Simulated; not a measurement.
Theory: DFT PBE, scalar-relativistic, plane waves, PAW. Settings: cutoff 420 eV, Γ-centred meshes spaced at most about 0.3 Å⁻¹, and about 0.25 Å⁻¹ or finer for metals (2π included), Gaussian smearing. No spin polarisation.

Formation energies are uncorrected and refer to the elements' standard structures at the same level (N₂ as a molecule).

These are static total energies at zero pressure. Larger cells and other orderings weren't all tried, so the list isn't exhaustive. The cell is a metal run without spin; a magnetic state may lie lower.

A search for Ca2ZrN3 gave 7 distinct relaxed structures. Coordination counts N atoms around Ca and Zr (those within 1.25 times the shortest such distance or 1.15 times the sum of covalent radii; a plus sign parts nearer from farther groups; the shortest distance is added where it is long for a bond; a slash parts the counts of unlike sites). Cells relaxed within their symmetry can be saddle points.

Question: What is the best candidate for Ca2ZrN3?

Answer: The one with Ca and Zr ordered on rock salt sites, space group P-3m1 (No. 164), reached from: random cell. It has a = 3.352 Å, c = 8.665 Å, 14.0 Å³/atom, no gap on the mesh. Around Ca lie 6 N at 2.44–2.56 Å, 9 Ca at 3.35–3.54 Å and 3 Zr at 3.44 Å; Zr is surrounded by 6 N at 2.27 Å, 6 Zr at 3.35 Å and 6 Ca at 3.44 Å; N on a site of symmetry -3m has 6 Ca at 2.44 Å; N on a site of symmetry 3m is surrounded by 3 Zr at 2.27 Å and 3 Ca at 2.56 Å. Its energy over the elements is −1.08 eV/atom. A negative formation energy is needed for stability but isn't enough: competing phases decide. An observed structure of this formula, if there is one, may be missing.

```cif
data_structure
_symmetry_space_group_name_H-M 'P-3m1'
_symmetry_Int_Tables_number 164
_cell_length_a 3.3516
_cell_length_b 3.3516
_cell_length_c 8.6655
_cell_angle_alpha 90.000
_cell_angle_beta 90.000
_cell_angle_gamma 120.000
_cell_volume 84.30
loop_
_atom_site_label
_atom_site_type_symbol
_atom_site_symmetry_multiplicity
_atom_site_Wyckoff_symbol
_atom_site_fract_x
_atom_site_fract_y
_atom_site_fract_z
_atom_site_occupancy
Ca1 Ca 2 d 0.33333 0.66667 0.82891 1
Zr1 Zr 1 b 0.00000 0.00000 0.50000 1
N1 N 1 a 0.00000 0.00000 0.00000 1
N2 N 2 d 0.33333 0.66667 0.36374 1
```

Question: How much higher is the P6/mmm structure with 16.0 Å³/atom and coordination Ca 6, Zr 12 from 3.3 Å (reached from: SmB2Rh3 type (P6/mmm))?

Answer: 1.82 eV/atom. It has no gap on its mesh.

Question: How much higher is the Cm structure with 16.3 Å³/atom and coordination Ca 1+4/1+6, Zr 3 (reached from: a relaxed cell, shaken at random and relaxed again)?

Answer: 0.38 eV/atom. It has no gap on its mesh. It holds N–N pairs (shortest 1.28 Å).
